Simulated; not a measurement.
# Formation energy of CdI2-type TaP2

Level of theory: DFT, PBE, scalar-relativistic, no spin polarisation; plane waves to 420 eV with PAW datasets, Γ-centred 12×12×8 mesh, 0.05 eV Gaussian smearing; PAW files: the program's generated set soft_2.

The cell came from substitution into a structure type; whether the compound takes it is for experiment to say.

It takes space group P-3m1 (No. 164, trigonal). The conventional cell has a = 3.181 Å, b = 3.181 Å, c = 5.432 Å, α = 90.00°, β = 90.00°, γ = 120.00°. Ta (site symmetry -3m) is surrounded by 6 P at 2.54 Å. P (site symmetry 3m) is surrounded by 3 Ta at 2.54 Å and 3 P at 2.66 Å. (Shells end 15 % past the nearest neighbour.)

The elements were computed in their standard states with the same datasets, cutoff and functional. Absolute energies hang on the potentials; compare differences alone.

Energy of the relaxed cell (3 atoms, smearing extrapolated to zero): -11444.521 eV. Elements, in eV/atom: Ta -9932.251, P -755.674.

Question: What is the formation energy?

Answer: [-11444.521 − (1 × -9932.251 + 2 × -755.674)] / 3 = -0.31 eV/atom, or -30 kJ per mole of atoms.

The value is for 0 K, without zero-point energy. A negative value shows stability against the elements alone, not against other compounds or structures.

With 23 valence electrons in the calculation's cell and no magnetic order, the bands, two electrons each, can't all be full or empty: band theory demands a metal. (Only strong correlation, outside this picture, could make a Mott insulator of it.)

These numbers lack spin–orbit coupling. Spin polarisation wasn't tried.

The PBE single point behind this (3 atoms in its input) took 24 s (wall time) on 2 threads of Arm Neoverse V1, with a peak memory of 0.49 GiB. Launch command: `dft run input.yaml --threads 2 --pin off --max-ram 2662MiB --backend cpu --events-out ev --progress --plain --runs-dir out`. The host was shared, so the time is rough. The program was a development build.
